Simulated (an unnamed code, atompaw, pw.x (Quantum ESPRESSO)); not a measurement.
# Equation-of-state test of one PAW (atompaw) potential (C (Z = 6))

atompaw 4.2.0.5 input, output lines left out:

```
C 6
GGA-PBE scalarrelativistic loggrid 1500 logderivrange -3 5 201
2 2 0 0 0 0
2 0 1.75
2 1 2.25
0 0 0
c
v
v
2
2.65 2.20 2.30 1.70
y
-0.7
n
y
0.65
n
y
0.05
y
1.3
n
custom rrkj vanderbiltortho sinc
3 -0.5 troulliermartins
1.30
2.65
2.65
2.65
2.05
2.65
```

Crystal test: bcc C in pw.x 7.5, no spin, 18³ k-points, Fermi–Dirac smearing 0.01 Ry, cutoffs 40/400 Ry. The reference is all-electron LAPW (unnamed code) with the same functional, mesh and smearing; V0 and B0 come from Birch–Murnaghan fits to the pressures at five volumes. Errors are pseudo minus all-electron; Δ is the rms difference of the E(V) curves that follow from these fits, minima aligned, over ±6 % about the mean V0. Mesh and smearing are coarse, so the numbers serve the comparison and aren't converged zero-temperature values; the lattice is a test structure that the element need not adopt.

| V (Å³/atom) | P all-electron (GPa) | P pseudo (GPa) |
| --- | --- | --- |
| 6.226 | 15.56 | 77.42 |
| 6.390 | 9.46 | 63.48 |
| 6.554 | 4.10 | 50.91 |
| 6.718 | -0.60 | 39.67 |
| 6.882 | -4.71 | 29.68 |

All-electron: a0 = 2.375 Å (V0 = 6.70 Å³/atom), B0 = 182.8 GPa.

Pseudopotential: mean pressure error (GPa): +47.47. The pressure does not cross zero within the volumes sampled, so no fit is given. The largest radius (2.65 bohr) exceeds half the bond length (1.93 bohr), so the spheres overlap, which is one possible source of error among others. This is a poor potential for the solid.

At the middle volume, how do free energy and pressure move when the wave cutoff is lowered (ecutrho held at 400 Ry)?

```tsv
cutoff (Ry)	shift of F (meV/atom)	shift of P (GPa)
18	+38.3	-2.77
24	+12.5	-0.22
32	+4.1	+0.38
```

The 8 pw.x runs together took about 34 s on one core of a shared server CPU.
